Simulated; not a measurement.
**KBr: the band gap up the ladder of functionals**

The task here is to estimate one member of a computed series from the others.

Code: an electronic-structure code. PAW datasets, plane waves. Spin-unpolarised throughout. Whether this structure exists isn't addressed.

## The system as given

The cell was relaxed beforehand with r2SCAN.

The sheet's in-plane cell has a = 5.428 Å, b = 5.428 Å (γ = 120.0°), and its outermost atoms lie 0.01 Å apart along the normal. Around K lie 3 Br at 3.13 Å; around Br lie 3 K at 3.13 Å.

Coordinates:

```
CELL_PARAMETERS angstrom
5.42802 0.00000 0.00000
-2.71401 4.70081 0.00000
0.00000 0.00000 24.60000
ATOMIC_POSITIONS crystal
K 0.33333 0.66667 0.33350
Br 0.66667 0.33333 0.33316
```
Two periodic directions, a and b.

The first run:

Contents of input.yaml:

```yaml
crystal:
  lattice:
    - [5.4280222676, 0.0, 0.0]
    - [-2.7140111338, 4.7008051761, 0.0]
    - [0.0, 0.0, 24.6]
  atoms:
    - { symbol: K, position: [0.3333333333, 0.6666666667, 0.3335017674] }
    - { symbol: Br, position: [0.6666666667, 0.3333333333, 0.3331648993] }
  periodic: [true, true, false]
kpoints:
  mp_grid: { grid: [6, 6, 1] }
  band_path:
    path:
      - [0, 0, 0]
      - [0.5, 0, 0]
      - [0.3333333333333, 0.3333333333333, 0]
      - [0, 0, 0]
    npoints: 10
hamiltonian:
  xc: pbe
scf:
  occupations: { method: fermi_dirac, width: 0.02 }
  n_extra_bands: 4
output:
  forces: true
  stress: true
  eigenvalues: true
```

Run with:

```
$ dft run input.yaml --threads 2 --pin off --max-ram 20275MiB --backend cpu --events-out ev --progress --plain --runs-dir out
```

Steps of the session up to this table: PBE band path; r2SCAN at the same geometry; HSE06; PBE+SOC; Single point with PBE0; LDA at the same geometry; HSE06+SOC; Hartree-Fock at the same geometry; Single point with LC-ωPBE.

One of the session's tables, all rows but one given; the rest of the session is left out.

| level | gap (eV) |
| --- | --- |
| PBE | ? |
| r2SCAN | 5.17 |
| HSE06 | 5.43 |
| PBE+SOC | 4.27 |
| PBE0 | 6.14 |
| LDA | 4.32 |
| HSE06+SOC | 5.33 |
| Hartree-Fock | 10.10 |
| LC-ωPBE | 9.96 |

**Question.** Estimate the row for PBE.

**Answer.** gap (eV): 4.36. In the column «gap (eV)» it lies between LDA (4.32) and r2SCAN (5.17).

Meshes: PBE 6×6×1, r2SCAN 6×6×1, HSE06 6×6×1, PBE+SOC 6×6×1, PBE0 6×6×1, LDA 6×6×1, HSE06+SOC 6×6×1, Hartree-Fock 6×6×1, LC-ωPBE 6×6×1.

Against HSE06, PBE is short by 1.07 eV, at 80 % of it, and r2SCAN 95 %. PBE0 lies 0.71 eV above HSE06, which differs from it by screening the long-range exchange.

To keep in mind: Warnings in the runs' records: stress exchange threshold loose, stress scf threshold loose, xc potential rough in thin density.

Run times: 9 timed runs behind this (inputs of 2 atoms) took 3.6 to 55 s of wall time each (median 25 s), on 2 threads of AMD EPYC 7R13 (Zen 3), plus one NVIDIA H100 GPU for 6 of the runs. Of these: LDA single point, 3.6 s on 2 threads; PBE band structure, 6.2 s on 2 threads; r2SCAN single point, 9.4 s on 2 threads; HSE06 single point, 25 s on one NVIDIA H100 GPU, with 2 threads; PBE0 single point, 27 s on one NVIDIA H100 GPU, with 2 threads; LC-wPBE single point, 38 s on one NVIDIA H100 GPU, with 2 threads. The times give a sense of scale, and aren't a controlled comparison. The hosts were shared, and the program was a development build.
